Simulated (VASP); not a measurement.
# C₃NH: screened Coulomb integrals of an active space by constrained RPA, by functional

C₃NH, molecule in box, 5 atoms in the cell.

| Functional | Screened Coulomb integral, mean over all pairs of target states (eV) | Bare Coulomb integral, mean over all pairs (eV) |
|---|---|---|
| PBE | 7.44 | 9.03 |
| LDA | 7.45 | 9.05 |
| r2SCAN | 7.58 | 9.06 |
| PBE0 | 7.51 | 8.88 |

Limits: bands 8 and 9 have equal energies; bands 10 and 11 have equal energies, and equal levels are mixed arbitrarily, so single integrals with them aren't fixed.

## Input of the first row

INCAR.step1:
```
ENCUT = 420
PREC = Accurate
ISMEAR = -1
SIGMA = 0.02
LASPH = True
EDIFF = 1E-7
GGA = PE
ALGO = Normal
NELM = 150
LWAVE = True
LCHARG = False
```

INCAR.step2, as INCAR.step1 but for:
```
- NELM = 150
+ NELM = 40
+ NELMIN = 12
+ NBANDS = 386
+ LOPTICS = True
```

INCAR.step3:
```
ENCUT = 420
PREC = Accurate
ISMEAR = -1
SIGMA = 0.02
LASPH = True
GGA = PE
ALGO = CRPA
NBANDS = 392
ENCUTGW = 80
PRECFOCK = Fast
LOCALIZED_BASIS = BLOCH
LWAVE = False
LCHARG = False
NCRPA_BANDS = 8 9 10 11
NTARGET_STATES = 8 9 10 11
```

KPOINTS:
```
k-points
0
Gamma
  1 1 1
```

POSCAR:
```
HC3N
1.0
    9.5500000000      0.0000000000      0.0000000000
    0.0000000000     13.7200000000      0.0000000000
    0.0000000000      0.0000000000      9.5800000000
C N H
3 1 1
Direct
    0.4839738200      0.5955138500      0.5169572000
    0.4983717300      0.5092091800      0.5016440500
    0.5148952900      0.4108491200      0.4842014600
    0.5288848200      0.3279190900      0.4695250500
    0.4711151800      0.6720809100      0.5304749500
```

Commands (each step's output is kept before the next begins):
```
cat potpaw_PBE.64/C_GW/POTCAR potpaw_PBE.64/N_GW/POTCAR potpaw_PBE.64/H_GW/POTCAR > POTCAR
cp INCAR.step1 INCAR
mpirun -np 8 vasp_std > vasp.out
cp INCAR.step2 INCAR
mpirun -np 8 vasp_std > vasp.out
cp INCAR.step3 INCAR
mpirun -np 8 vasp_std > vasp.out
```

Changes of the last row against the first:
```
(all steps)
+ LHFCALC = True
+ AEXX = 0.25
```

VASP 6.6.1 took 62 s on 8 cores (Intel Xeon 6975P-C (Granite Rapids)), a shared host.
